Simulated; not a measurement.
BeSe: a prediction, then the measurements

The calculation used DFT PBE, scalar-relativistic, plane waves, PAW.

Plane waves to 420 eV, a k mesh through Γ of 8×8×8 on the computed 2-atom cell and Gaussian smearing (0.02 eV); no spin polarisation.

Relaxed structure:

```cif
data_structure
_symmetry_space_group_name_H-M 'P 1'
_symmetry_Int_Tables_number 1
_cell_length_a 3.6620
_cell_length_b 3.6620
_cell_length_c 3.6620
_cell_angle_alpha 60.000
_cell_angle_beta 60.000
_cell_angle_gamma 60.000
_cell_volume 34.72
loop_
_atom_site_label
_atom_site_type_symbol
_atom_site_fract_x
_atom_site_fract_y
_atom_site_fract_z
_atom_site_occupancy
Be1 Be 0.50000 0.50000 0.50000 1
Se1 Se 0.75000 0.75000 0.75000 1
```

- Space group: F-43m (No. 216)
- Volume per atom: 17.36 Å³
- Formation energy from the elements' standard states (uncorrected): -0.797 eV/atom
- Kohn–Sham band gap: 2.68 eV, indirect from Γ to X
- Orbital (Löwdin) character of the top 1 eV of the valence band: Se 4p 92 %, unprojected 7 %
- Electron masses at the edge by direction of the standard setting (m_e; one valley, along these axes only; no spin-orbit coupling): x: 0.90; y: 0.27; z: 0.27
- Hole masses at the edge by direction of the standard setting (m_e; one valley, along these axes only; no spin-orbit coupling): x: 0.48, 0.48, 0.24; y: 0.48, 0.48, 0.24; z: 0.48, 0.48, 0.24
- Bulk modulus: 75 GPa
- Its pressure derivative: 3.9
- Electronic dielectric constant xx, yy, zz (independent particles): 6.4, 6.4, 6.4
- Bader charge by site (e): Be (1 in the cell) 1.57, Se (1 in the cell) -1.57

**Against measurements.**

Against the measured lattice constant a of BeSe, 5.139 Å (300 K; a printed reference work (data compilation)), the calculated 5.179 Å is off by +0.8 %. The calculation is for 0 K without zero-point motion.

The cell was reached from a generator's guess, though it ends in a space group that the part of the Crystallography Open Database at hand lists for this formula. Kohn–Sham gaps at this level usually fall short of measured ones.

Cost: 4 of the runs behind this (inputs of 2 to 8 atoms) took 3.1 to 41 s of wall time each, on one thread of Intel Xeon Platinum 8259CL (Skylake/Cascade Lake). Among them: PBE cell relaxation (2 runs, 2 to 8 atoms), 3.1 to 41 s each; PBE single point (2 atoms), 33 s. Launch command: `dft run input.yaml --threads 1 --pin off --max-ram 2560MiB --backend cpu --events-out ev --progress --plain --runs-dir out`. Each time covers all that its run computed. The hosts were shared with other jobs. The program was a development build.
